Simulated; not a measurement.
**YbMn2Ge2 in the ThCr2Si2-type structure**

The computed numbers are results of PBE+U (U_eff = 6 eV on Yb 4f), scalar-relativistic (collinear spin) in a plane-wave PAW code at 420 eV, Γ-centred 8×8×8 mesh, 0.05 eV Gaussian smearing; PAW files: the program's generated set soft_2.

```
CELL_PARAMETERS angstrom
-1.99131 1.99131 5.48426
1.99131 -1.99131 5.48426
1.99131 1.99131 -5.48426
ATOMIC_POSITIONS crystal
Yb 0.00000 0.00000 0.00000
Mn 0.75000 0.25000 0.50000
Mn 0.25000 0.75000 0.50000
Ge 0.37721 0.37721 0.00000
Ge 0.62279 0.62279 0.00000
```

The Crystallography Open Database holds a cell of this formula and space group, from which this one stands far in volume, proportions or bonds. The database's entry of this formula in the relaxed cell's space group, I4/mmm, has axes of 4.043 × 4.043 × 10.941 Å and 17.89 Å³/atom (2000), the relaxed one 3.983 × 3.983 × 10.969 Å and 17.40.

Magnetic state: ferromagnetic, site spin moments Mn 2.23; Ge -0.08 μB.

The cell above was scaled in volume, and shape and atoms were relaxed at each volume within its symmetry. Energies are counted from the cell above.

The cell is relaxed to zero pressure at this level.

```
V (Å³/atom)  ΔE (meV/atom)  P (GPa)  largest moment (μB)
      16.44           15.3      5.4                 2.11
      16.70              ?        ?                    ?
      17.05            1.9      1.7                 2.19
      17.40            0.0     -0.1                 2.23
      17.75            2.0     -1.7                 2.25
      18.09            7.3     -3.1                 2.28
      18.62           20.5     -4.8                 2.34
      19.14           38.5     -6.1                 2.42
```

(1) Fill in the withheld row.

(2) What do the points give for the equilibrium volume, the bulk modulus and its pressure derivative (third-order Birch–Murnaghan)?

Answers:

(1) ΔE (meV/atom): 7.8, P (GPa): 3.7, largest moment (μB): 2.15.

(2) V0 = 17.38 Å³/atom, B0 = 86 GPa, B0′ isn't fixed: the energies give 5.8, and a fit of the pressures differs by over 0.35.

B0·V0 = 86.1 GPa × 17.38 Å³ = 9.34 eV/atom sets the scale: near the minimum ΔE ≈ ½ B0 V0 x², with x = V/V0 − 1, and a pressure of 0.9 GPa squeezes the volume by about 1 %. At the ends of the curve: x = −5.4 % predicts 13.5 meV/atom and the run gives 15.3; x = +10.1 % predicts 47.9 meV/atom and the run gives 38.5. Compression costs more and expansion less than the parabola says, since the crystal stiffens as it shrinks; B0′ measures that.

The moment grows with the volume: wider spacing narrows the bands, and exchange then polarises them more fully.

With a Hubbard U or exact exchange the result depends on the state in which the open shell ends, and a lower one can't be excluded. The moments change along the equation of state, so B0 holds a magnetic softening and is less sure. No spin–orbit coupling, a notable omission for heavy elements. Site moments are of spin, integrated over atomic spheres. A U this large suits insulating oxides and halides; in metallic or weakly ionic compounds it tends to overlocalise the f shell and to swell the cell, often by several per cent. Moments, order and f weight that it makes in a metal aren't predictions.

Cost: 8 of the runs behind this (inputs of 5 atoms) took 56 to 66 s of wall time each (median 60 s), on 4 threads of Arm Neoverse V2. Launch command: `dft run input.yaml --threads 4 --pin off --max-ram 7168MiB --backend cpu --events-out ev --progress --plain --runs-dir out`. The hosts were shared, and the program was a development build.
